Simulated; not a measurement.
**Au-197 nuclear quadrupole resonance in Au under strain**

Cell: an entry of the Crystallography Open Database (COD), relaxed with PBE at fixed cell and then changed (z stretched by 2 %, ions relaxed).

```xyz
2
Lattice="2.9000 0.0000 0.0000 -1.4500 2.5115 0.0000 0.0000 0.0000 4.9776" Properties=species:S:1:pos:R:3 pbc="T T T"
Au    0.0000    1.6743    3.7332
Au    1.4500    0.8372    1.2444
```

Atoms are numbered from 1 in the order listed; like atoms form one site, named after its first atom.

Computed with an electronic-structure code: DFT, PBE, plane waves and PAW, scalar-relativistic, 420 eV cutoff, Γ-centred 18×18×10 k-points, Fermi–Dirac smearing 0.05 eV.

Au-197: I = 3/2, Q = 547.0 mb (year-2017 value). Static lattice, zero field.

Problem. Predict the zero-field Au-197 lines of each site.

Solution. For I = 3/2 there is one line, ν = (|C_Q|/2)(1 + η²/3)^½.

```tsv
site	atoms	V_zz (10²¹ V/m²)	C_Q (MHz)	η	line frequencies (MHz)
Au	1, 2	1.67	22.2	0.00	11.1
```

An axis of threefold or higher order runs through Au, so V_zz lies along it and η is zero.

With no gap above 0.1 eV, as in a metal, the gradients can converge slowly in k. Spin–orbit coupling is left out, which by the program's warning shifts gradients at and beside heavy atoms such as Au by some per cent, and by up to a factor of two.

Timing: the run behind this (2 atoms in its input) took 13 s (wall time) on one thread of Arm Neoverse V1, with a peak memory of 0.47 GiB. The command was `dft run input.yaml --threads 1 --pin off --max-ram 3072MiB --backend cpu --events-out ev --progress --plain --runs-dir out`. The host was shared, so the time is rough. The program was a development build.
